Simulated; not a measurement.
Theory: DFT PBE, scalar-relativistic, plane waves, PAW. The screen uses 420 eV, coarse Γ-centred meshes (up to 0.6 Å⁻¹ on the start cell), Gaussian smearing of 0.2 eV, tolerances of 0.08 eV/Å and 0.8 GPa and 16 steps at most, with the symmetry of each start kept. No spin polarisation. Energies are free energies per atom, good to about 0.1 eV/atom between metallic cells, end volumes are rough, and groups of ends are read at 0.1 Å.

Two unrelaxed guesses for Na3ScTlP3:

A.

```yaml
crystal:
  lattice:
    - [3.82278, 0.00000, 0.00000]
    - [0.00000, 3.82278, 0.00000]
    - [0.00000, 0.00000, 10.99966]
  atoms:
    - { symbol: Na, position: [0.50000, 0.50000, 0.75442] }
    - { symbol: Na, position: [0.00000, 0.00000, 0.00000] }
    - { symbol: Na, position: [0.50000, 0.50000, 0.24558] }
    - { symbol: Sc, position: [0.50000, 0.50000, 0.50000] }
    - { symbol: Tl, position: [0.00000, 0.00000, 0.50000] }
    - { symbol: P, position: [0.00000, 0.00000, 0.74999] }
    - { symbol: P, position: [0.50000, 0.50000, 0.00000] }
    - { symbol: P, position: [0.00000, 0.00000, 0.25001] }
```

B.

```yaml
crystal:
  lattice:
    - [3.45014, 1.99194, 4.83759]
    - [-3.45014, 1.99194, 4.83759]
    - [0.00000, -3.98388, 4.83759]
  atoms:
    - { symbol: Na, position: [0.50000, 0.50000, 0.00000] }
    - { symbol: Na, position: [0.00000, 0.50000, 0.50000] }
    - { symbol: Na, position: [0.50000, 0.00000, 0.50000] }
    - { symbol: Sc, position: [0.00000, 0.00000, 0.00000] }
    - { symbol: Tl, position: [0.50000, 0.50000, 0.50000] }
    - { symbol: P, position: [0.00000, 0.00000, 0.50000] }
    - { symbol: P, position: [0.50000, 0.00000, 0.00000] }
    - { symbol: P, position: [0.00000, 0.50000, 0.00000] }
```

Question: Does the order of the two change on relaxation?

Answer: As given, B is lower by 0.48 eV/atom. Relaxed, B is lower by 0.35 eV/atom, so the order holds. A goes from P4/mmm at 20.1 Å³/atom to P4/mmm at 26.4 Å³/atom and gains 0.34 eV/atom. B goes from R-3m at 24.9 Å³/atom to R-3m at 21.8 Å³/atom and gains 0.21 eV/atom. The closest pair in A goes from Na–P at 2.70 Å to Tl–P at 2.41 Å. The closest pair in B goes from Na–P, Na–Tl and Sc–P at 3.13 Å to Na–P, Na–Tl and Sc–P at 2.85 Å. At the end: counting P atoms around Na, Sc and Tl (those within 1.25 times the shortest such distance or 1.15 times the sum of covalent radii; a plus sign parts nearer from farther groups; the shortest distance is added where it is long for a bond; a slash parts the counts of unlike sites), A has Na 4/1+4, Sc 8 from 3.7 Å, Tl 2 and B has Na 4, Sc 6, Tl 6+6 from 3.6 Å.

These runs have no spin–orbit coupling, which can matter for Tl.

Cost: of two of the runs behind this (PBE cell relaxation; inputs of 8 atoms), the shorter took 7.8 s of wall time and the longer 12 s, on one thread of AMD EPYC 9R45 (Zen 5). Launch command: `dft run input.yaml --threads 1 --pin off --max-ram 2560MiB --backend cpu --events-out ev --progress --plain --runs-dir out`. The hosts were shared with other jobs. The program was a development build.
